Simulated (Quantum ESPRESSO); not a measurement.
NbC:

```xyz
2
Lattice="2.7900 0.0000 0.0000 0.0000 2.7900 0.0000 0.0000 0.0000 2.7900" Properties=species:S:1:pos:R:3 pbc="T T T"
Nb    0.0000    0.0000    0.0000
C     1.3950    1.3950    1.3950
```

The cell was built by a generator and needn't be a form met in nature.

```yaml
Program: Quantum ESPRESSO 7.5
Task: Hubbard U by linear response
Functional: LDA
Potentials_or_basis: GBRV 1.5 LDA
Cutoff: 612 eV
Density_cutoff: 4898 eV
k_mesh: 8 × 8 × 8
Occupations: cold, width 0.2 eV
Spin: no spin polarisation
Hubbard_terms: Nb d U = 4.0 eV
Start_of_the_occupations: default
Hubbard_projectors: atomic
Form_of_the_LDA_correlation: PZ81
Mixing_beta: 0.3
Most_SCF_iterations: 120
SCF_threshold: 4e-10 Ry
q_mesh: 2 × 2 × 2
```

Question: What Hubbard parameters does linear response give?

Answer: U = 2.94 eV on Nb 4d. The values belong to these projectors, potentials and this ground state, and don't carry over to other codes.

Hubbard U from linear response:
| site | manifold | U (eV) |
| --- | --- | --- |
| 1 | Nb-4d | 2.94 |
On the first site the bare response is -0.582 and the screened one -0.218 eV⁻¹.

Eigenvalues of the final occupation matrices:
```csv
site,spin,trace,eigenvalues
Nb 1 4d,each,3.19,0.60 0.60 0.60 0.69 0.69
```

Caveat: U without spin polarisation on a metal has little footing; the U is typed as a test and isn't derived for this compound.

Run time: the Quantum ESPRESSO run behind this (2 atoms in its input) took 96 s (wall time) on one thread of Arm Neoverse V2. The host was shared with other jobs.
